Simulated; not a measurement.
# InSb: short molecular dynamics of a 16-atom cell, part 2 of 2

How do the atoms of InSb (rocksalt) move when started on their sites? Runs: PBE, 40 steps of 1.5 fs under a Nosé-Hoover thermostat at 200 K; r2SCAN, 40 steps of 3 fs under a Nosé-Hoover thermostat at 800 K. The cell is a 2×2×2 supercell of the structure relaxed with r2SCAN.

Plane waves.

## Step 5: Run 2: r2SCAN

input.yaml

```yaml
crystal:
  lattice:
    - [0.0, 6.0844212426, 6.0844212426]
    - [6.0844212426, 0.0, 6.0844212426]
    - [6.0844212426, 6.0844212426, 0.0]
  atoms:
    - { symbol: In, position: [0.0, 0.0, 0.0] }
    - { symbol: Sb, position: [0.25, 0.25, 0.25] }
    - { symbol: In, position: [0.0, 0.0, 0.5] }
    - { symbol: Sb, position: [0.25, 0.25, 0.75] }
    - { symbol: In, position: [0.0, 0.5, 0.0] }
    - { symbol: Sb, position: [0.25, 0.75, 0.25] }
    - { symbol: In, position: [0.0, 0.5, 0.5] }
    - { symbol: Sb, position: [0.25, 0.75, 0.75] }
    - { symbol: In, position: [0.5, 0.0, 0.0] }
    - { symbol: Sb, position: [0.75, 0.25, 0.25] }
    - { symbol: In, position: [0.5, 0.0, 0.5] }
    - { symbol: Sb, position: [0.75, 0.25, 0.75] }
    - { symbol: In, position: [0.5, 0.5, 0.0] }
    - { symbol: Sb, position: [0.75, 0.75, 0.25] }
    - { symbol: In, position: [0.5, 0.5, 0.5] }
    - { symbol: Sb, position: [0.75, 0.75, 0.75] }
kpoints:
  mp_grid: { grid: [2, 2, 2] }
hamiltonian:
  xc: r2scan
scf:
  occupations: { method: fermi_dirac, width: 0.069 }
md:
  ensemble: nvt_nose_hoover
  temperature: 800
  timestep: 3.0
  n_steps: 40
  initial_velocities: maxwell_boltzmann
  seed: 6673
```

The run is started by

```bash
$ dft run input.yaml --threads 4 --pin off --max-ram 3686MiB --backend cpu --events-out ev --progress --plain --runs-dir out
```

The log of the run:

```text
Warning: md: disabling space-group detection — thermal motion breaks the input geometry's symmetry, so no spatial operation reduces the k-mesh or symmetrises the density; time reversal is kept, so that k and −k are solved as one point where they differ and the mesh holds both, and exact exchange and, on two spinor components, a DFT+U term hold to it where the run has them: on two components no moment then forms, and a state that bears one, which a typed moment (crystal.atoms[].spin; refused beside efield: under a hybrid functional) reaches, can lie lower, under hf by electronvolts; crystal.symmetry.detect: false (a key that needs symmetry detection or time reversal refuses this as the deck is read) with time_reversal: false beside it drops time reversal too
Warning: RAYON_NUM_THREADS=4 ignored (pool sized by the plan → 4); use --threads N
Engine: dft, aarch64-unknown-linux-gnu
Pseudopotentials: kind: paw
Pseudopotential: In, paw, valence charge 13, recommended cutoff 500 eV (meta_gga), In.paw
Pseudopotential: Sb, paw, valence charge 15, recommended cutoff 500 eV (meta_gga), Sb.paw
Functional definition: r2SCAN
  parameter k0 = 0.174
  parameter k1 = 0.065
  parameter a1 = 4.9479
  exchange = r2scan_x(k0 = k0, k1 = k1, a1 = a1)
  correlation = r2scan_c
Crystal: 16 atoms, lattice volume = 450.493 Å³
Basis set: ecut = 500 eV, 11575 PW (Γ), exchange–correlation on 256×256×256 points (64 copies of the dense FFT grid, shifted against one another)
Bands: 135, of which v1, the nominal top of the filled ones, is band 112 counted from 1 (111 counted from 0)
Symmetry: 1 space group operations
k-points: 8
Non-local potential: In, projectors of the file, l = 0: 2, l = 1: 2, l = 2: 2, l = 3: 2
Non-local potential: Sb, projectors of the file, l = 0: 2, l = 1: 2, l = 2: 2, l = 3: 2
PAW form: soft (Blöchl's): semilocal exchange-correlation on the pseudo side does not see the compensation charge
PAW frozen core: In, regenerated for the run's functional (the file was generated under x = pbe(κ = 0.804, μ = 0.2195149727645171), c = pbe(β = 0.06672455060314922))
PAW frozen core: Sb, regenerated for the run's functional (the file was generated under x = pbe(κ = 0.804, μ = 0.2195149727645171), c = pbe(β = 0.06672455060314922))
PAW one-centre angular grid: In, 590 points (default); XC on 289 of its mesh's 2783 points in the sphere
PAW one-centre angular grid: Sb, 590 points (default); XC on 160 Gauss nodes
Initial density: superposition of atomic densities (neutral atoms: chi_scale 0, normalization atom), corrected by the library's trained network
Initial wavefunctions: pseudopotential atomic-orbital guess
Functional: x = r2scan, c = r2scan; τ floored in thin density (d = 2e-4 eV/Å³)
SCF iter   1: F=—  HF=-96885.568237 eV  |F-HF|=—  |Δ(HF+E_count)|=         —  Δρ=5.78e-3  dr2=7.99e-2  dr2_τ=2.45e-2  ethr=1.77e-3  ⟨swp⟩=5.6  Hψ=4323  notcnv=0  defer=50
preconditioner: auto → Kerker (q_TF=auto, 2.428 Å⁻¹)  [metal: Δε(μ)=0.054 eV  Ē_g=13.854 eV  σ=0.069 eV  W_gap=0.19  n_scr=112 (ndim 8)  ℏωp=21.0 eV  f_vac=0.001  D(μ)=46.36/eV (n_scr^D=608)]
SCF iter   2: F=—  HF=-96885.700916 eV  |F-HF|=—  |Δ(HF+E_count)|=   1.33e-1  Δρ=2.82e-3  dr2=1.80e-2  dr2_τ=4.78e-4  ethr=3.57e-5  ⟨swp⟩=2.0  Hψ=1938  notcnv=0  defer=70
SCF iter   3: F=—  HF=-96885.703489 eV  |F-HF|=—  |Δ(HF+E_count)|=   2.57e-3  Δρ=9.73e-4  dr2=2.99e-3  dr2_τ=1.29e-4  ethr=8.03e-6  ⟨swp⟩=2.6  Hψ=1595  notcnv=0  defer=70
SCF iter   4: F=—  HF=-96885.704348 eV  |F-HF|=—  |Δ(HF+E_count)|=   8.59e-4  Δρ=2.14e-4  dr2=2.11e-4  dr2_τ=6.35e-6  ethr=1.34e-6  ⟨swp⟩=3.0  Hψ=1926  notcnv=0  defer=70
SCF iter   5: F=—  HF=-96885.704383 eV  |F-HF|=—  |Δ(HF+E_count)|=   3.52e-5  Δρ=1.03e-4  dr2=7.07e-5  dr2_τ=5.94e-7  ethr=9.44e-8  ⟨swp⟩=3.0  Hψ=2026  notcnv=0  defer=70
SCF iter   6: F=—  HF=-96885.704276 eV  |F-HF|=—  |Δ(HF+E_count)|=   1.07e-4  Δρ=1.79e-5  dr2=2.09e-6  dr2_τ=1.59e-8  ethr=3.16e-8  ⟨swp⟩=2.0  Hψ=1286  notcnv=0  defer=70
SCF iter   7: F=—  HF=-96885.704481 eV  |F-HF|=—  |Δ(HF+E_count)|=   2.04e-4  Δρ=5.90e-6  dr2=2.86e-7  dr2_τ=1.37e-9  ethr=9.33e-10  ⟨swp⟩=2.0  Hψ=1294  notcnv=0  defer=70
SCF iter   8: F=-96885.704481 eV  HF=-96885.704481 eV  |F-HF|=7.19e-9  |Δ(HF+E_count)|=   4.08e-8  Δρ=1.74e-6  dr2=1.56e-8  dr2_τ=4.03e-10  ethr=7.14e-12  ⟨swp⟩=3.0  Hψ=4057  notcnv=0
SCF 1 converged in 8 iterations: F = -96885.704481 eV  dr2 = 1.56e-8
md step     0: t =     0.00 fs  T =   800.0 K  F+E_penalty+E_count = -96885.70448074 eV  E_kin = 1.551120 eV  conserved = -96884.15336075 eV  (8 SCF iters)
[... from here on, the SCF cycles and remarks between the steps are left out, and one step in 2 is shown ...]
md step     1: t =     3.00 fs  T =   801.1 K  F+E_penalty+E_count = -96885.70676146 eV  E_kin = 1.553318 eV  conserved = -96884.15344273 eV  (9 SCF iters)
md step     3: t =     9.00 fs  T =   808.2 K  F+E_penalty+E_count = -96885.72079712 eV  E_kin = 1.566973 eV  conserved = -96884.15379773 eV  (8 SCF iters)
md step     5: t =    15.00 fs  T =   814.4 K  F+E_penalty+E_count = -96885.73344132 eV  E_kin = 1.579088 eV  conserved = -96884.15418531 eV  (5 SCF iters)
md step     7: t =    21.00 fs  T =   811.0 K  F+E_penalty+E_count = -96885.72731967 eV  E_kin = 1.572372 eV  conserved = -96884.15444444 eV  (4 SCF iters)
md step     9: t =    27.00 fs  T =   791.9 K  F+E_penalty+E_count = -96885.69102640 eV  E_kin = 1.535499 eV  conserved = -96884.15455509 eV  (3 SCF iters)
md step    11: t =    33.00 fs  T =   755.6 K  F+E_penalty+E_count = -96885.62084371 eV  E_kin = 1.465001 eV  conserved = -96884.15454056 eV  (4 SCF iters)
md step    13: t =    39.00 fs  T =   703.8 K  F+E_penalty+E_count = -96885.52007686 eV  E_kin = 1.364623 eV  conserved = -96884.15441979 eV  (4 SCF iters)
md step    15: t =    45.00 fs  T =   641.8 K  F+E_penalty+E_count = -96885.39817123 eV  E_kin = 1.244329 eV  conserved = -96884.15420825 eV  (3 SCF iters)
md step    17: t =    51.00 fs  T =   577.2 K  F+E_penalty+E_count = -96885.26968327 eV  E_kin = 1.119118 eV  conserved = -96884.15393656 eV  (3 SCF iters)
md step    19: t =    57.00 fs  T =   519.4 K  F+E_penalty+E_count = -96885.15241197 eV  E_kin = 1.007071 eV  conserved = -96884.15365569 eV  (3 SCF iters)
md step    21: t =    63.00 fs  T =   477.7 K  F+E_penalty+E_count = -96885.06429212 eV  E_kin = 0.926305 eV  conserved = -96884.15343256 eV  (4 SCF iters)
md step    23: t =    69.00 fs  T =   459.7 K  F+E_penalty+E_count = -96885.01945996 eV  E_kin = 0.891232 eV  conserved = -96884.15333103 eV  (3 SCF iters)
md step    25: t =    75.00 fs  T =   468.9 K  F+E_penalty+E_count = -96885.02456204 eV  E_kin = 0.909092 eV  conserved = -96884.15338816 eV  (3 SCF iters)
md step    27: t =    81.00 fs  T =   504.3 K  F+E_penalty+E_count = -96885.07653235 eV  E_kin = 0.977824 eV  conserved = -96884.15360030 eV  (3 SCF iters)
md step    29: t =    87.00 fs  T =   560.1 K  F+E_penalty+E_count = -96885.16265273 eV  E_kin = 1.085961 eV  conserved = -96884.15392541 eV  (2 SCF iters)
md step    31: t =    93.00 fs  T =   626.5 K  F+E_penalty+E_count = -96885.26296741 eV  E_kin = 1.214664 eV  conserved = -96884.15428925 eV  (3 SCF iters)
md step    33: t =    99.00 fs  T =   691.8 K  F+E_penalty+E_count = -96885.35442093 eV  E_kin = 1.341405 eV  conserved = -96884.15461221 eV  (3 SCF iters)
md step    35: t =   105.00 fs  T =   745.0 K  F+E_penalty+E_count = -96885.41566994 eV  E_kin = 1.444478 eV  conserved = -96884.15482391 eV  (3 SCF iters)
md step    37: t =   111.00 fs  T =   777.4 K  F+E_penalty+E_count = -96885.43142545 eV  E_kin = 1.507337 eV  conserved = -96884.15488221 eV  (3 SCF iters)
md step    39: t =   117.00 fs  T =   784.9 K  F+E_penalty+E_count = -96885.39533514 eV  E_kin = 1.521772 eV  conserved = -96884.15478293 eV  (3 SCF iters)
Step cancelled. What follows is not a result of the run: it is the report of the last solve that finished, which converged after 3 SCF iterations.
Free energy (F): -96885.395335 eV
Harris-Foulkes:  -96885.395335 eV  (|F-HF|=1.92e-9)
Internal energy: -96885.232972 eV  (E = F + TS)
E sigma→0 (E₀):  -96885.314154 eV
Entropy (-TS):   -0.162363 eV (-10.148 meV/atom)
Fermi energy:    9.787337 eV
--- Per-component energies (eV) ---
  E_band       = -1697.697867
  E_kinetic    = 3601.140635
  E_local      = -22121.781608  (includes V_loc(G=0)·N_el)
  E_nonlocal   = 5845.374678
  E_hartree    = 9546.553099
  E_xc         = -2631.896450
  E_vxc        = -1682.856904  (∫ρ·V_xc dr)
  E_paw        = -70284.392629  (= ΣΔE_a)
  E_vpaw       = -6547.575815  (= ΣTr[D̂ρ^β])
  E_aug_tail   = 0.000056  (compensation charges beyond the density's cutoff)
  E_vtau       = 114.894923  (kinetic-family band-sum trace: ∫τ·v_τ [+ j·A + Jᵃ·Aᵃ] dr)
  E_ewald      = -20852.003417
  E_core_change = 11.772663  (= ΣΔE_core)
  E_smearing   = -0.162363  (= −TS)
  E_closure    = 0.000000  (closes the sum)
  Σ components = -96885.395335   (vs F -96885.395335, Δ=0.00e0)
--- Forces (eV/Å), atoms counted from 1 ---
  atom   1  In     0.19773404    -0.14618898     0.34704173
  atom   2  Sb    -0.05298162    -0.75266913     1.20872003
  atom   3  In    -0.23719535    -0.16135586    -0.80177195
  atom   4  Sb    -0.35296957     0.22501249    -0.31429603
  atom   5  In     0.11153200    -0.10901526     0.71134747
  atom   6  Sb    -0.16584978    -0.35157731     0.21192421
  atom   7  In     0.07199570     0.04987210     0.38750351
  atom   8  Sb     0.40631431     0.07741595     0.07984980
  atom   9  In     0.13995885    -0.30473114    -0.40877515
  atom  10  Sb    -0.87229946    -0.28797753    -1.06639354
  atom  11  In     0.16500555     0.39619420     0.21209679
  atom  12  Sb     0.37668973     0.62903347     0.00797630
  atom  13  In     0.06248943     0.34635467    -0.02965620
  atom  14  Sb    -0.03478890     0.14791406     0.19626812
  atom  15  In     0.00204582    -0.22978873    -0.19813220
  atom  16  Sb     0.18232884     0.47149508    -0.54370554
  max |Σ_I F_I| component: 1.19e-5 eV/Å
End of that report.
Error: SIGTERM received: cancelled by the caller after 39 completed MD steps
```

Run time: 7.6 min. Hardware: 4 threads of Arm Neoverse V2, shared host.

## Step 6: The trajectory

The run was stopped at its time limit after 39 steps, short of the number asked for. What follows covers the steps that were done.

The trajectory, every 3 steps (energies from step 0); msd is the mean square displacement from the start, the centre of mass held:

| time (fs) | T (K) | potential energy change (meV/atom) | conserved energy change (meV/atom) | msd Sb (Å²) | msd In (Å²) |
| --- | --- | --- | --- | --- | --- |
| 0.0 | 800 | 0.0 | 0.00 | 0.000 | 0.000 |
| 9.0 | 808 | -1.0 | -0.03 | 0.002 | 0.001 |
| 18.0 | 814 | -1.8 | -0.06 | 0.006 | 0.004 |
| 27.0 | 792 | 0.8 | -0.07 | 0.014 | 0.009 |
| 36.0 | 731 | 8.2 | -0.07 | 0.026 | 0.015 |
| 45.0 | 642 | 19.1 | -0.05 | 0.040 | 0.021 |
| 54.0 | 547 | 31.0 | -0.03 | 0.056 | 0.027 |
| 63.0 | 478 | 40.0 | 0.00 | 0.074 | 0.032 |
| 72.0 | 461 | 43.0 | 0.00 | 0.091 | 0.035 |
| 81.0 | 504 | 39.2 | -0.01 | 0.109 | 0.037 |
| 90.0 | 593 | 30.8 | -0.05 | 0.125 | 0.039 |
| 99.0 | 692 | 21.9 | -0.08 | 0.141 | 0.041 |
| 108.0 | 764 | 17.2 | -0.09 | 0.156 | 0.044 |
| 117.0 | 785 | 19.3 | -0.09 | 0.170 | 0.050 |

time (fs), T (K) and a bar:
```
      0.0        800 #############################
      6.0        804 #############################
      9.0        808 #############################
     15.0        814 ##############################
     21.0        811 ##############################
     24.0        804 #############################
     30.0        776 ###########################
     36.0        731 #######################
     42.0        674 ##################
     45.0        642 ###############
     51.0        577 ##########
     57.0        519 #####
     60.0        496 ###
     66.0        465 
     72.0        461 
     75.0        469 #
     81.0        504 ####
     87.0        560 ########
     93.0        626 ##############
     96.0        660 #################
    102.0        721 ######################
    108.0        764 ##########################
    111.0        777 ###########################
    117.0        785 ###########################
```

Pair distribution over the second half of the run:

| r (Å) | g In–Sb |
| --- | --- |
| 0.68 | 0.00 |
| 0.84 | 0.00 |
| 1.00 | 0.00 |
| 1.16 | 0.00 |
| 1.32 | 0.00 |
| 1.48 | 0.00 |
| 1.64 | 0.00 |
| 1.80 | 0.00 |
| 1.96 | 0.00 |
| 2.12 | 0.00 |
| 2.28 | 0.00 |
| 2.44 | 0.00 |
| 2.60 | 0.44 |
| 2.76 | 3.93 |
| 2.92 | 5.03 |
| 3.08 | 3.72 |
| 3.24 | 2.79 |
| 3.40 | 1.83 |

First peaks of g(r) that rise above 1 (not always the tallest), and, where a minimum follows, the mean number of second-named atoms round a first-named one up to the next minimum:

| pair | peak (Å) | height | minimum (Å) | neighbours |
| --- | --- | --- | --- | --- |
| In–Sb | 2.92 | 5.0 | - | - |

## Step 7: Snapshots as a file

Positions (Å) and forces (eV/Å):

```xyz
16
Lattice="0.000 6.084 6.084 6.084 0.000 6.084 6.084 6.084 0.000" Properties=species:S:1:pos:R:3:forces:R:3 pbc="T T T" time_fs=18.0 T=814 dE=-0.0291
In   -0.005    0.026   -0.026    0.078    0.052    0.047
Sb    3.059    3.095    3.010    0.139    0.224   -0.216
In    3.038    2.995   -0.026   -0.046    0.233    0.195
Sb    6.174    6.079    3.083    0.053   -0.011    0.056
In    3.023   -0.012    3.054    0.193    0.075   -0.073
Sb    6.067    3.118    6.050   -0.164    0.011   -0.003
In    6.159    3.051    3.005   -0.290    0.001    0.033
Sb    9.083    6.083    6.019   -0.205   -0.313   -0.169
In   -0.046    3.059    3.102    0.123   -0.029   -0.213
Sb    3.074    6.148    6.114    0.057   -0.011    0.262
In    3.006    6.101    3.035    0.151   -0.078    0.062
Sb    6.087    9.110    6.031    0.079   -0.297    0.052
In    3.025    2.951    6.110    0.003    0.251   -0.121
Sb    6.124    6.081    9.134   -0.191   -0.050   -0.030
In    6.073    6.029    6.109    0.060    0.241   -0.064
Sb    9.069    9.089    9.210   -0.039   -0.299    0.182
16
Lattice="0.000 6.084 6.084 6.084 0.000 6.084 6.084 6.084 0.000" Properties=species:S:1:pos:R:3:forces:R:3 pbc="T T T" time_fs=39.0 T=704 dE=0.1844
In   -0.008    0.058   -0.054    0.127    0.049    0.198
Sb    3.083    3.163    2.965    0.258    0.288   -0.222
In    3.032    2.950   -0.049   -0.089    0.611    0.722
Sb    6.278    6.073    3.132   -0.462    0.077   -0.126
In    3.008   -0.024    3.064    0.634    0.131   -0.342
Sb    6.040    3.205    6.010   -0.312   -0.560    0.065
In    6.234    3.062    2.963   -0.998    0.018   -0.017
Sb    9.026    6.072    5.939   -0.033   -0.546    0.099
In   -0.094    3.078    3.163    0.227   -0.074   -0.728
Sb    3.113    6.221    6.157   -0.077   -0.423    0.355
In    2.970    6.117    3.029    0.384   -0.243    0.115
Sb    6.093    9.082    5.973    0.172   -0.358    0.546
In    3.006    2.854    6.136    0.118    0.533   -0.214
Sb    6.162    6.075    9.142   -0.539   -0.045   -0.111
In    6.062    5.975    6.135    0.038    0.780   -0.051
Sb    9.002    9.036    9.312    0.553   -0.239   -0.289
16
Lattice="0.000 6.084 6.084 6.084 0.000 6.084 6.084 6.084 0.000" Properties=species:S:1:pos:R:3:forces:R:3 pbc="T T T" time_fs=60.0 T=496 dE=0.6008
In   -0.006    0.092   -0.075    0.165   -0.011    0.308
Sb    3.116    3.241    2.913    0.318    0.199   -0.126
In    3.023    2.926   -0.045   -0.135    0.937    1.188
Sb    6.367    6.070    3.177   -0.981    0.116   -0.288
In    3.016   -0.031    3.062    1.034    0.125   -0.615
Sb    6.003    3.272    5.973   -0.442   -1.247    0.115
In    6.272    3.074    2.919   -1.512    0.091   -0.101
Sb    8.968    6.042    5.862    0.246   -0.587    0.394
In   -0.135    3.094    3.197    0.257   -0.080   -1.177
Sb    3.148    6.279    6.211   -0.291   -0.866    0.310
In    2.948    6.125    3.027    0.513   -0.325    0.175
Sb    6.104    9.041    5.933    0.259   -0.277    1.020
In    2.991    2.777    6.155    0.253    0.712   -0.235
Sb    6.183    6.068    9.145   -0.742   -0.041   -0.115
In    6.052    5.949    6.160   -0.009    1.309    0.002
Sb    8.955    8.975    9.403    1.066   -0.057   -0.854
16
Lattice="0.000 6.084 6.084 6.084 0.000 6.084 6.084 6.084 0.000" Properties=species:S:1:pos:R:3:forces:R:3 pbc="T T T" time_fs=78.0 T=484 dE=0.6592
In    0.001    0.120   -0.084    0.194   -0.067    0.365
Sb    3.153    3.315    2.864    0.315   -0.020    0.049
In    3.011    2.933   -0.008   -0.167    0.980    1.149
Sb    6.417    6.070    3.208   -1.091    0.128   -0.363
In    3.053   -0.033    3.042    1.094    0.086   -0.627
Sb    5.959    3.297    5.943   -0.492   -1.389    0.145
In    6.262    3.086    2.879   -1.398    0.127   -0.078
Sb    8.924    5.999    5.806    0.411   -0.491    0.513
In   -0.163    3.106    3.193    0.244   -0.102   -1.218
Sb    3.171    6.306    6.267   -0.493   -0.989    0.133
In    2.943    6.122    3.030    0.493   -0.235    0.204
Sb    6.122    8.998    5.926    0.318   -0.143    1.057
In    2.985    2.730    6.164    0.302    0.725   -0.200
Sb    6.180    6.060    9.146   -0.742   -0.004   -0.067
In    6.043    5.964    6.181   -0.019    1.294    0.009
Sb    8.942    8.921    9.460    1.032    0.103   -1.071
16
Lattice="0.000 6.084 6.084 6.084 0.000 6.084 6.084 6.084 0.000" Properties=species:S:1:pos:R:3:forces:R:3 pbc="T T T" time_fs=96.0 T=660 dE=0.3932
In    0.013    0.148   -0.084    0.213   -0.110    0.381
Sb    3.199    3.389    2.815    0.226   -0.358    0.440
In    2.994    2.966    0.061   -0.194    0.635    0.477
Sb    6.441    6.073    3.230   -0.820    0.157   -0.371
In    3.120   -0.033    3.005    0.775    0.012   -0.211
Sb    5.901    3.288    5.916   -0.425   -0.994    0.179
In    6.214    3.103    2.836   -0.824    0.105    0.091
Sb    8.889    5.943    5.761    0.463   -0.288    0.397
In   -0.185    3.115    3.156    0.210   -0.179   -0.907
Sb    3.182    6.309    6.328   -0.698   -0.765   -0.285
In    2.952    6.114    3.039    0.360    0.027    0.215
Sb    6.148    8.950    5.946    0.353    0.095    0.683
In    2.987    2.702    6.168    0.254    0.596   -0.128
Sb    6.159    6.053    9.144   -0.540    0.075    0.031
In    6.033    6.014    6.203    0.000    0.727   -0.065
Sb    8.955    8.867    9.491    0.648    0.266   -0.925
16
Lattice="0.000 6.084 6.084 6.084 0.000 6.084 6.084 6.084 0.000" Properties=species:S:1:pos:R:3:forces:R:3 pbc="T T T" time_fs=117.0 T=785 dE=0.3091
In    0.035    0.179   -0.070    0.198   -0.146    0.347
Sb    3.262    3.467    2.773   -0.053   -0.753    1.209
In    2.966    3.027    0.158   -0.237   -0.161   -0.802
Sb    6.445    6.083    3.246   -0.353    0.225   -0.314
In    3.228   -0.033    2.956    0.112   -0.109    0.711
Sb    5.816    3.245    5.890   -0.166   -0.352    0.212
In    6.129    3.126    2.788    0.072    0.050    0.388
Sb    8.862    5.866    5.718    0.406    0.077    0.080
In   -0.204    3.119    3.080    0.140   -0.305   -0.409
Sb    3.172    6.288    6.391   -0.872   -0.288   -1.066
In    2.975    6.105    3.057    0.165    0.396    0.212
Sb    6.191    8.896    5.991    0.377    0.629    0.008
In    2.998    2.688    6.168    0.062    0.346   -0.030
Sb    6.115    6.046    9.144   -0.035    0.148    0.196
In    6.021    6.098    6.227    0.002   -0.230   -0.198
Sb    8.991    8.811    9.499    0.182    0.471   -0.544
```

## Step 8: Outcome

What follows sums up all 2 parts.

| quantity | value |
| --- | --- |
| run 1: length | 40 steps of 1.5 fs |
| run 1: temperature, first and last step | 200 and 266 K |
| run 1: temperature, second half | mean 261 K, from 244 to 268 K |
| run 1: potential energy, second half | -8 meV/atom from this run's first step |
| run 1: largest change of the conserved energy | 0.01 meV/atom |
| run 1: mean square displacement, second half | Sb 0.011, In 0.008 Å² |
| run 2: length | 39 steps of 3 fs, cut short |
| run 2: temperature, first and last step | 800 and 785 K |
| run 2: temperature, second half | mean 603 K, from 460 to 785 K |
| run 2: potential energy, second half | +31 meV/atom from this run's first step |
| run 2: largest change of the conserved energy | 0.10 meV/atom |
| run 2: mean square displacement, second half | Sb 0.121, In 0.039 Å² |

In words: Run 1: Against a set 200 K the second half averages 261 K, going from 244 to 266 K over that half; the potential energy of that half lies 8 meV/atom under the start, so the atoms have moved to lower-lying arrangements, and the energy set free heats the cell. The conserved energy strays from its start by at most 0.01 meV/atom, under 0.1 % of the mean kinetic energy, so a step of 1.5 fs is short enough over this time. The farthest move is 0.22 Å, against a mean nearest distance of 3.0 Å at the start: no atom has changed site so far. Run 2: Against a set 800 K the second half averages 603 K, going from 496 to 785 K over that half. The conserved energy strays from its start by at most 0.10 meV/atom, 0.1 % of the mean kinetic energy, so a step of 3 fs is short enough over this time. The farthest move is 0.55 Å, against a mean nearest distance of 3.0 Å at the start: no atom has changed site so far. The run was cut short, and these figures cover the steps done. 117 fs on 16 atoms is far too short and small for converged averages.
